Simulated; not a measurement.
**AlGaAs2: the band gap up the ladder of functionals**

The task here is to estimate one member of a computed series from the others.

The runs shown are made with an electronic-structure code. PAW datasets, plane waves. (Calculated; spin-unpolarised; the phase may be known or hypothetical.)

### The system as given

The cell was relaxed beforehand with r2SCAN.

Space group Pmn2_1 (No. 31), orthorhombic; a = 4.014 Å, b = 8.024 Å, c = 5.669 Å in the conventional setting, 22.82 Å³ an atom. Around Al lie 4 As at 2.45–2.46 Å; around As lie 3 Al at 2.45–2.46 Å and 1 Ga at 2.46 Å; around Ga lie 4 As at 2.45–2.46 Å; around As lie 3 Ga at 2.45–2.46 Å and 1 Al at 2.46 Å.

The structure in full:

```cif
data_structure
_symmetry_space_group_name_H-M 'Pmn2_1'
_symmetry_Int_Tables_number 31
_cell_length_a 4.0144
_cell_length_b 8.0235
_cell_length_c 5.6686
_cell_angle_alpha 90.000
_cell_angle_beta 90.000
_cell_angle_gamma 90.000
_cell_volume 182.59
loop_
_atom_site_label
_atom_site_type_symbol
_atom_site_symmetry_multiplicity
_atom_site_Wyckoff_symbol
_atom_site_fract_x
_atom_site_fract_y
_atom_site_fract_z
_atom_site_occupancy
Al1 Al 2 a 0.00000 0.62503 0.99923 1
As1 As 2 a 0.50000 0.62499 0.74993 1
Ga1 Ga 2 a 0.00000 0.12428 0.00050 1
As2 As 2 a 0.50000 0.12530 0.75034 1
```

The first run:

input.yaml

```yaml
crystal:
  lattice:
    - [4.0144087393, 0.0, 0.0]
    - [0.0, 8.0235311362, 0.0]
    - [0.0, 0.0, 5.6686384411]
  atoms:
    - { symbol: Al, position: [0.0, 0.6250312475, -0.0007722801] }
    - { symbol: As, position: [0.5, 0.6249923981, 0.7499316483] }
    - { symbol: Al, position: [0.5, 0.3749687525, 0.4992277199] }
    - { symbol: As, position: [0.0, 0.3750076019, 0.2499316483] }
    - { symbol: Ga, position: [0.0, 0.1242776404, 0.0004999836] }
    - { symbol: As, position: [0.5, 0.1253042073, 0.7503406482] }
    - { symbol: Ga, position: [0.5, 0.8757223596, 0.5004999836] }
    - { symbol: As, position: [0.0, 0.8746957927, 0.2503406482] }
kpoints:
  mp_grid: { grid: [6, 4, 4] }
  band_path:
    path:
      - [[0.0, 0.0, 0.0], [0.5, 0.0, 0.0], [0.5, 0.5, 0.0], [0.0, 0.5, 0.0], [0.0, 0.0, 0.0], [0.0, 0.0, 0.5], [0.5, 0.0, 0.5], [0.5, 0.5, 0.5], [0.0, 0.5, 0.5], [0.0, 0.0, 0.5]]
      - [[0.5, 0.0, 0.0], [0.5, 0.0, 0.5]]
      - [[0.0, 0.5, 0.0], [0.0, 0.5, 0.5]]
      - [[0.5, 0.5, 0.0], [0.5, 0.5, 0.5]]
    npoints: 10
hamiltonian:
  xc: pbe
scf:
  occupations: { method: fermi_dirac, width: 0.02 }
  n_extra_bands: 6
output:
  forces: true
  stress: true
  eigenvalues: true
```

Launch:

```
dft run input.yaml --threads 4 --pin off --max-ram 6451MiB --backend cpu --events-out ev --progress --plain --runs-dir out
```

Among the steps run: PBE band path; r2SCAN at the same geometry; HSE06; PBE+SOC; PBE0 at the same geometry.

One of the session's tables, all rows but one given; the rest of the session is left out.

| level | gap (eV) |
| --- | --- |
| PBE | 1.19 |
| r2SCAN | 1.73 |
| HSE06 | 2.06 |
| PBE+SOC | 1.09 |
| PBE0 | ? |

Q: Estimate the row for PBE0 from the others.

**Answer.** gap (eV): 2.69. In the column «gap (eV)» it is the highest.

Meshes: PBE 6×4×4, r2SCAN 6×4×4, HSE06 4×2×4, PBE+SOC 6×4×4, PBE0 4×2×4

In words: The gap runs from 1.09 eV (PBE+SOC) to 2.69 eV (PBE0). PBE reaches 58 % of the HSE06 value, and r2SCAN 84 %. PBE0 lies 0.63 eV above HSE06, which differs from it by screening the long-range exchange.

To keep in mind: Warnings in the runs' records: stress scf threshold loose, stress exchange threshold loose.

Run times: 5 timed runs behind this (inputs of 8 atoms) took 15 s to 2.3 min of wall time each (median 53 s), on 4 threads of AMD EPYC 7B13 (Zen 3). Among them: r2SCAN single point, 15 s; PBE band structure, 18 s; PBE0 single point, 2.3 min; HSE06 single point, 2.3 min. Each time covers all that its run computed. The hosts were shared with other jobs. The program was a development build.
